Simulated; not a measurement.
All numbers below come from an electronic-structure code, DFT PBE, scalar-relativistic, plane waves, PAW. All cells share a 420 eV cutoff and Γ-centred k meshes spaced about 0.3 Å⁻¹ or finer (0.25 for metals, 2π included). No spin polarisation.

These are static total energies at zero pressure.

Compare these two cells of Si3As2, each relaxed at this level.

A.

```xyz
5
Lattice="1.8205 1.0510 7.9576 -1.8205 1.0510 7.9576 0.0000 -2.1021 7.9576" Properties=species:S:1:pos:R:3 pbc="T T T"
Si    0.0000    0.0000    9.5250
Si    0.0000    0.0000   14.3477
Si    0.0000    0.0000    0.0000
As    0.0000    0.0000   18.7792
As    0.0000    0.0000    5.0935
```

B.

```xyz
10
Lattice="3.7637 0.0000 0.0000 -1.8819 3.2595 0.0000 0.0000 0.0000 19.5963" Properties=species:S:1:pos:R:3 pbc="T T T"
Si    0.0000    0.0000    1.1830
Si    0.0000    2.1730    2.0131
Si    0.0000    2.1730    4.3650
Si    0.0000    0.0000   18.4133
Si    1.8819    1.0865   17.5832
Si    1.8819    1.0865   15.2313
As    0.0000    2.1730   14.1541
As    1.8819    1.0865    5.4422
As    0.0000    2.1730    9.1234
As    1.8819    1.0865   10.4728
```

Problem. Which would you expect to be lower, and how large is the difference?

Solution. B is lower, by 228 meV/atom. A has space group R-3m (No. 166), 18.3 Å³/atom and no gap on its mesh; B has space group P-3m1 (No. 164), 24.0 Å³/atom and a gap of 0.49 eV. Counting As atoms around Si (those within 1.25 times the shortest such distance or 1.15 times the sum of covalent radii, 1.27 where that leaves under three; the shortest distance is added where it exceeds 1.18 times the sum of covalent radii; a slash parts the counts of unlike sites), A has Si 3/6 from 3.6 Å and B has Si 3/3 from 4.1 Å/3 from 4.8 Å. B holds Si–Si nets (shortest 2.33 Å) and As–As nets (shortest 2.56 Å); in A the shortest Si–Si distance is 2.62 Å, near bonding range too and the shortest As–As distance is 3.06 Å. In A, Si on a site of symmetry 3m has 3 As at 2.47 Å and 3 Si at 2.62 Å; Si on a site of symmetry -3m is surrounded by 6 Si at 2.62 Å; As is surrounded by 3 Si at 2.47 Å. In B, around Si on its first site lie 4 Si at 2.33–2.37 Å; Si on its second site is surrounded by 4 Si at 2.33–2.35 Å; around As on its first site lie 3 Si at 2.43 Å; 2 more sites not described. Both come from trial cells of a structure search, whose lowest cell (P-3m1, 24.7 Å³/atom) lies 38 meV/atom below the lower of the two.

No dispersion correction is applied, so the spacing and binding between layers, chains or molecules are poorly described (R-3m, P-3m1), and this can change margins and order among such cells. Kohn–Sham gaps at this level usually fall short of measured ones. With atoms moved at random, B came back. A had no clear such test and can be a saddle point. Some structure types and database cells were kept out of the candidates from the start, so a known form may be missing.

Timing: 3 of the runs behind this (PBE cell relaxation; inputs of 5 to 10 atoms) took 87 s to 4.5 min of wall time each, on one thread of Intel Xeon Platinum 8259CL (Skylake/Cascade Lake). Launch command: `dft run input.yaml --threads 1 --pin off --max-ram 2560MiB --backend cpu --events-out ev --progress --plain --runs-dir out`. The hosts were shared, and the program was a development build.
